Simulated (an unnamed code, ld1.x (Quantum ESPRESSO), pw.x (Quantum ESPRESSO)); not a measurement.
Equation-of-state test of one TM potential (Sn (Z = 50))

tin (Sn), norm-conserving Troullier–Martins (Kleinman–Bylander form), made with ld1.x (Quantum ESPRESSO) 7.5 (PBEsol, scalar-relativistic). Core [Kr] 4d10, reference 5s2 5p1.5 (charge +0.5). Waves: 5s (bound): rc 1.60 bohr; 5d channel at 0.05 Ry: rc 2.55 bohr; 5p (bound): rc 2.45 bohr. Local part: the p channel. Core correction: a·sin(br)/r model core, default radius (core density twice the valence density).

Crystal test: bcc Sn in pw.x 7.5, no spin, 12³ k-points, Fermi–Dirac smearing 0.01 Ry, cutoffs 110/440 Ry. The reference is all-electron LAPW (unnamed code) with the same functional, mesh and smearing; V0 and B0 come from Birch–Murnaghan fits to the pressures at five volumes. Errors are pseudo minus all-electron; Δ is the rms difference of the E(V) curves that follow from these fits, minima aligned, over ±6 % about the mean V0. Mesh and smearing are coarse, so the numbers serve the comparison and aren't converged zero-temperature values; the lattice is a test structure that the element need not adopt.

All-electron: a0 = 3.738 Å (V0 = 26.10 Å³/atom), B0 = 55.2 GPa.

How far does the potential miss the all-electron equation of state?

mean pressure error (GPa): -0.54; a0 (Å): 3.725; a0 error (%): -0.33; B0 error (%): +3.2; Δ (meV/atom): 3.1.

| V (Å³/atom) | P all-electron (GPa) | P pseudo (GPa) |
| --- | --- | --- |
| 24.912 | 2.89 | 2.31 |
| 25.567 | 1.21 | 0.64 |
| 26.223 | -0.25 | -0.79 |
| 26.879 | -1.50 | -2.02 |
| 27.534 | -2.59 | -3.09 |

At the middle volume, how do free energy and pressure move when the wave cutoff is lowered (ecutrho kept at four times it)?

| cutoff (Ry) | shift of F (meV/atom) | shift of P (GPa) |
| --- | --- | --- |
| 50 | +53.6 | -1.20 |
| 66 | +16.1 | -0.02 |
| 88 | +5.8 | -0.25 |

The run at the middle volume (72 k-points, 7 iterations) took about 35 s on one core of a shared host (Neoverse-V2, 96 threads, 742 GiB, load 48).
